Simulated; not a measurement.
Input

```yaml
crystal:
  lattice:
    - [-1.6371114079, 1.6371114079, 1.6371114079]
    - [1.6371114079, -1.6371114079, 1.6371114079]
    - [1.6371114079, 1.6371114079, -1.6371114079]
  atoms:
    - { symbol: Mo, position: [0.0, 0.0, 0.0] }
hamiltonian:
  xc: r2scan
  pseudopotentials:
    kind: paw
    paw:
      Mo: "pseudopotentials/Mo.paw"
basis:
  ecutwfc: 500
  fft_grid_basis: typed
kpoints:
  mp_grid: { grid: [23, 23, 23], shift: [0, 0, 0] }
magnetization:
  spin_polarized: false
scf:
  occupations: { method: fermi_dirac, width: 0.1 }
output:
  stress: true
```

Terminal output

```
Engine: dft, x86_64-unknown-linux-gnu
Pseudopotentials: kind: paw
Pseudopotential: Mo, paw, valence charge 14, recommended cutoff 500 eV (meta_gga) 
Functional definition: r2SCAN
  parameter k0 = 0.174
  parameter k1 = 0.065
  parameter a1 = 4.9479
  exchange = r2scan_x(k0 = k0, k1 = k1, a1 = a1)
  correlation = r2scan_c
Crystal: 1 atoms, lattice volume = 17.551 Å³
Basis set: ecut = 500 eV, 429 PW (Γ), exchange–correlation on 96×96×96 points (64 copies of the dense FFT grid, shifted against one another)
Bands: 11, of which v1, the nominal top of the filled ones, is band 7 counted from 1 (6 counted from 0)
Symmetry: 48 space group operations
Space group: Im-3m (ITA 229), of the structure as read, at distance tolerance 2.6e-5 Å
k-points: 364 of 12167
Non-local potential: Mo, projectors of the file, l = 0: 3, l = 1: 2, l = 2: 2, l = 3: 1
PAW form: soft (Blöchl's): semilocal exchange-correlation on the pseudo side does not see the compensation charge
PAW frozen core: Mo, regenerated for the run's functional (the file was generated under x = pbe(κ = 0.804, μ = 0.2195149727645171), c = pbe(β = 0.06672455060314922))
PAW one-centre angular grid: Mo, 590 points (default); XC on 160 Gauss nodes
Initial density: superposition of atomic densities (neutral atoms: chi_scale 0, normalization atom), corrected by the library's trained network
Initial wavefunctions: pseudopotential atomic-orbital guess
Functional: x = r2scan, c = r2scan; τ floored in thin density (d = 2e-4 eV/Å³)
SCF iter   1: F=—  HF=-4967.444801 eV  |F-HF|=—  |Δ(HF+E_count)|=         —  Δρ=1.07e-2  dr2=1.54e-2  dr2_τ=2.24e-2  ethr=1.77e-3  ⟨swp⟩=5.1  Hψ=24521  notcnv=0
SCF iter   2: F=—  HF=-4967.445211 eV  |F-HF|=—  |Δ(HF+E_count)|=   4.10e-4  Δρ=3.97e-3  dr2=5.08e-4  dr2_τ=6.88e-4  ethr=1.10e-4  ⟨swp⟩=3.0  Hψ=10683  notcnv=0  defer=3
SCF iter   3: F=—  HF=-4967.445597 eV  |F-HF|=—  |Δ(HF+E_count)|=   3.86e-4  Δρ=1.94e-3  dr2=1.27e-4  dr2_τ=2.23e-5  ethr=3.63e-6  ⟨swp⟩=1.1  Hψ=4200  notcnv=0  defer=3
SCF iter   4: F=—  HF=-4967.445727 eV  |F-HF|=—  |Δ(HF+E_count)|=   1.30e-4  Δρ=7.33e-5  dr2=4.36e-7  dr2_τ=7.44e-8  ethr=9.08e-7  ⟨swp⟩=3.0  Hψ=6789  notcnv=0  defer=3
SCF iter   5: F=—  HF=-4967.445727 eV  |F-HF|=—  |Δ(HF+E_count)|=   1.34e-7  Δρ=1.44e-5  dr2=3.15e-8  dr2_τ=6.60e-9  ethr=3.11e-9  ⟨swp⟩=2.0  Hψ=6309  notcnv=0  defer=3
SCF iter   6: F=-4967.445727 eV  HF=-4967.445727 eV  |F-HF|=2.99e-10  |Δ(HF+E_count)|=   4.66e-9  Δρ=2.02e-6  dr2=5.64e-10  dr2_τ=1.80e-11  ethr=2.25e-10  ⟨swp⟩=2.6  Hψ=14087  notcnv=0
SCF 1 converged in 6 iterations: F = -4967.445727 eV  dr2 = 5.64e-10
SCF converged after 6 iterations
Free energy (F): -4967.445727 eV
Harris-Foulkes:  -4967.445727 eV  (|F-HF|=2.99e-10)
Internal energy: -4967.426723 eV  (E = F + TS)
E sigma→0 (E₀):  -4967.436225 eV
Entropy (-TS):   -0.019004 eV (-19.004 meV/atom)
Fermi energy:    18.338915 eV
--- Per-component energies (eV) ---
  E_band       = -103.962867
  E_kinetic    = 435.078405
  E_local      = -863.795340  (includes V_loc(G=0)·N_el)
  E_nonlocal   = 141.596304
  E_hartree    = 281.918157
  E_xc         = -176.863010
  E_vxc        = -253.794347  (∫ρ·V_xc dr)
  E_paw        = -3216.657961  (= ΣΔE_a)
  E_vpaw       = -143.715272  (= ΣTr[D̂ρ^β])
  E_aug_tail   = 0.000003  (compensation charges beyond the density's cutoff)
  E_vtau       = 16.830341  (kinetic-family band-sum trace: ∫τ·v_τ [+ j·A + Jᵃ·Aᵃ] dr)
  E_ewald      = -1568.482078
  E_core_change = -0.221204  (= ΣΔE_core)
  E_smearing   = -0.019004  (= −TS)
  E_closure    = 0.000000  (closes the sum)
  Σ components = -4967.445727   (vs F -4967.445727, Δ=0.00e0)
--- Stress (GPa, compression-positive) ---
      -24.601137       0.000000       0.000000
        0.000000     -24.601137      -0.000000
        0.000000      -0.000000     -24.601137
  P = ⅓ Tr σ = -24.6011 GPa (-246.011 kbar)
```

Cost: the r2SCAN equation of state behind this took 15 s of wall time on one thread (processor not recorded). The program was a development build.
